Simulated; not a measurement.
A trial structure of RbPd4N3 was built thus: random cell by space group and Wyckoff sites (P4mm, No. 99). Its size is a rough estimate.

```xyz
8
Lattice="4.8495 0.0000 0.0000 0.0000 4.8495 0.0000 0.0000 0.0000 6.6640" Properties=species:S:1:pos:R:3 pbc="T T T"
Rb    2.4247    2.4247    1.0300
Pd    3.4639    3.4639    3.7822
Pd    1.3856    1.3856    3.7822
Pd    1.3856    3.4639    3.7822
Pd    3.4639    1.3856    3.7822
N     0.0000    0.0000    1.4627
N     2.4247    0.0000    4.6062
N     0.0000    2.4247    4.6062
```

Theory: DFT PBE, scalar-relativistic, plane waves, PAW. Cutoff 420 eV, Gaussian smearing, Γ-centred meshes. Cell and atoms relax first on a coarse mesh, the cell is then made exact in the group found at 0.06 to 0.08 Å, and last on a converged mesh; the steps can't lower the symmetry of their start. No spin polarisation.

A guess keeps its type if space group and coordination stay and the shape of the cell changes little (axis ratios within about 15 %, angles within 6°); the volume may change.

Task: Does it keep its structure type, or change into something else?

Result: It doesn't keep its type. The symmetry stays P4mm (No. 99). The volume per atom grows by 19.6 %, from 19.6 to 23.4 Å³. The shortest distance goes from 1.92 Å (Pd–N) to 2.05 Å (Pd–N). The ratio c/a of the conventional cell changes by a factor of 0.82. Counting neighbours within 15 % of an atom's shortest distance, the start has N 4/8, Pd 4, Rb 8 and the end N 4, Pd 3, Rb 12. In detail, at the end Rb is surrounded by 4 N at 3.71 Å and 8 Pd at 3.71–3.73 Å; Pd is surrounded by 3 N at 2.05–2.09 Å, 2 Pd at 2.59 Å, 2 Pd at 2.92 Å, 1 Pd at 3.66 Å and 2 Rb at 3.71–3.73 Å; around N on a site of symmetry 4mm lie 4 Pd at 2.09 Å; 1 more site not described.

```
CELL_PARAMETERS angstrom
5.50578 0.00000 0.00000
0.00000 5.50578 0.00000
0.00000 0.00000 6.18578
ATOMIC_POSITIONS crystal
Rb 0.50000 0.50000 0.06247
Pd 0.76483 0.76483 0.56084
Pd 0.23517 0.23517 0.56084
Pd 0.23517 0.76483 0.56084
Pd 0.76483 0.23517 0.56084
N 0.00000 0.00000 0.39811
N 0.50000 0.00000 0.66137
N 0.00000 0.50000 0.66137
```

The last run used a 6×6×6 mesh for its 8-atom cell and Gaussian smearing of 0.10 eV. Symmetry constrained the relaxation, so the result can be a saddle point.

In counts of neighbours, a slash parts the counts of unlike sites.

Wall time of the runs with 8 atoms in the input, where recorded: PBE single point (2 runs), 47 to 50 s each; PBE cell relaxation (2 runs), 53 s to 2.4 min each. They ran on one thread of Intel Xeon 6975P-C (Granite Rapids). Launch command: `dft run input.yaml --threads 1 --pin off --max-ram 2560MiB --backend cpu --events-out ev --progress --plain --runs-dir out`. Each time covers all that its run computed. The hosts were shared, and the program was a development build.
